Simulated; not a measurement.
## Computed properties of Hg2TeO (ordering on zincblende)

All numbers come from an electronic-structure code. These are computed values for a non-magnetic cell that may be hypothetical; none is a measurement.

Structure: Hg2TeO, ordered on the zincblende lattice (P-4m2) with 4 atoms a cell, at its r2SCAN minimum. Space group P-4m2 (No. 115), tetragonal; conventional cell a = 4.239 Å, c = 5.610 Å, 25.20 Å³ an atom. O has 4 Hg at 2.33 Å; Hg has 2 O at 2.33 Å and 2 Te at 2.80 Å; Te has 4 Hg at 2.80 Å.

Relaxed lattice by functional, symmetry kept:
```csv
functional,k mesh,a (Å),c (Å),volume (Å³/atom)
PBE,6×6×4,4.245,5.850,26.36
r2SCAN,6×6×4,4.239,5.610,25.20
```

On this one geometry the levels give:
```tsv
level	k mesh	gap (eV)	kind	edges	least direct gap (eV)	rough cost
PBE	6×6×4	none (overlap 0.12)	–	–	–	28 core-seconds
PBE+SOC	6×6×4	none (overlap 0.18)	–	–	–	90 core-seconds
r2SCAN	6×6×4	none (overlap 0.02)	–	–	–	30 core-seconds
```
All runs use a smearing of 0.02 eV.
Wave cutoffs: 420 eV, 500 eV (r2SCAN).
Points off the special ones are mesh points or PBE's searched band edges, reused at the other levels.
Costs come from shared machines and give only the order; PBE's includes the band path.

r2SCAN gives no gap: the lowest nominally empty band dips 0.02 eV below the top of the last filled one (its bottom at Γ, the top at X–R (0.70 of the way from X)), so the cell is a metal or semimetal at this level. With PBE+SOC the bands overlap by 0.18 eV (counted from 1, band 62 peaks at Γ–Z (0.50 of the way from Γ) and band 63 bottoms out at R–A (0.10 of the way from R)): no gap.

No level opens a gap, but no hybrid is among them, and semilocal functionals can close a real gap.

Only the levels marked +SOC include spin-orbit coupling.
